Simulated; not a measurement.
Computed with an electronic-structure code, DFT PBE, scalar-relativistic, plane waves, PAW. Settings: cutoff 420 eV, Γ-centred meshes spaced at most about 0.3 Å⁻¹ (2π included), Gaussian smearing. No spin polarisation.

Temperature and zero-point effects are left out.

Question: Order these relaxed structures of AlB2As3 by energy, lowest first, with the energy over the lowest of them.
1.

```
CELL_PARAMETERS angstrom
3.59754 0.00000 0.00000
-1.79877 3.11556 0.00000
0.00000 0.00000 9.05779
ATOMIC_POSITIONS crystal
Al 0.33333 0.66667 0.66933
B 0.00000 0.00000 0.01791
B 0.66667 0.33333 0.32037
As 0.33333 0.66667 0.94394
As 0.66667 0.33333 0.55050
As 0.00000 0.00000 0.24794
```

2.

```
CELL_PARAMETERS angstrom
-1.78917 1.78917 7.88862
1.78917 -1.78917 7.88862
1.78917 1.78917 -7.88862
ATOMIC_POSITIONS crystal
Al 0.00000 0.00000 0.00000
B 0.67568 0.67568 0.00000
B 0.32432 0.32432 0.00000
As 0.89810 0.39810 0.50000
As 0.25000 0.75000 0.50000
As 0.60190 0.10190 0.50000
```

Answer: 2 (0 meV/atom), 1 (30 meV/atom). Forms: cell 2 I-4m2; cell 1 P3m1. Counting As atoms around Al and B (those within 1.25 times the shortest such distance or 1.15 times the sum of covalent radii): cell 2 has Al 4, B 4; cell 1 has Al 4, B 4. Both come from invented guesses. Shaken at random and relaxed again, cell 1 came back. Shaken at random and relaxed again, cell 2 came back.

Cells without such a test can be saddle points. Some types were kept out of the candidates beforehand, so the set may lack a known form.
